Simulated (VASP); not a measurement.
Write the native input for VASP 6.6.1 that does the following.

```
Task                   : relaxation of the atoms
Functional             : PBE
Potentials or basis    : VASP PAW PBE potentials, release 64 (Re)
Cutoff                 : 520 eV
k mesh                 : 19 × 19 × 3
Occupations            : methfessel-paxton, width 0.1 eV
Spin                   : no spin polarisation
Dipole correction      : no
Further INCAR settings : ALGO = Fast; EDIFF = 1e-06; IBRION = 2; EDIFFG = -0.01; NSW = 90
```

The structure of Re (an interface model) lies in POSCAR:

```
Re
1.0
    2.7757631600      0.0000000000      0.0000000000
   -1.3878815800      2.4038813900      0.0000000000
    0.0000000000      0.0000000000     26.8524914200
Re
12
Direct
    0.0000000000      0.0000000000      0.0000000000
    0.3333330000      0.6666670000      0.0833333300
    0.0000000000      0.0000000000      0.1666666700
    0.3333330000      0.6666670000      0.2500000000
    0.6666670000      0.3333330000      0.3333333300
    0.0000000000      0.0000000000      0.4166666700
    0.6666670000      0.3333330000      0.5000000000
    0.0000000000      0.0000000000      0.5833333300
    0.3333330000      0.6666670000      0.6666666700
    0.6666670000      0.3333330000      0.7500000000
    0.3333330000      0.6666670000      0.8333333300
    0.6666670000      0.3333330000      0.9166666700
```

The cell was built by a generator and needn't be a form met in nature.

One way to write it, as run:

INCAR

```
PREC = Accurate ; ENCUT = 520
EDIFF = 1E-6 ; ISMEAR = 1
SIGMA = 0.1 ; LREAL = False
LASPH = True ; NELM = 120
ALGO = Fast ; ISIF = 2
LWAVE = False ; LCHARG = False
GGA = PE ; IBRION = 2
NSW = 90 ; EDIFFG = -0.01
KPAR = 4
```

KPOINTS

```
Automatic mesh
0
Gamma
  19 19 3
```

Potentials or basis: VASP PAW PBE potentials, release 64 (Re).

The run is started by

```sh
$ cat potpaw_PBE.64/Re/POTCAR > POTCAR
$ mpirun -np 4 vasp_std > vasp.out
```

Results of the run:

- Energy gained by relaxing: 4.6 meV/atom
- Ionic steps: 6
- Pressure after relaxing: 0.3 GPa
- Largest force after relaxing: 0.004 eV/Å

Wall time 66 min on 4 MPI ranks on Intel(R) Xeon(R) 6975P-C (Granite Rapids), on a shared host, peak memory 0.86 GiB a rank.
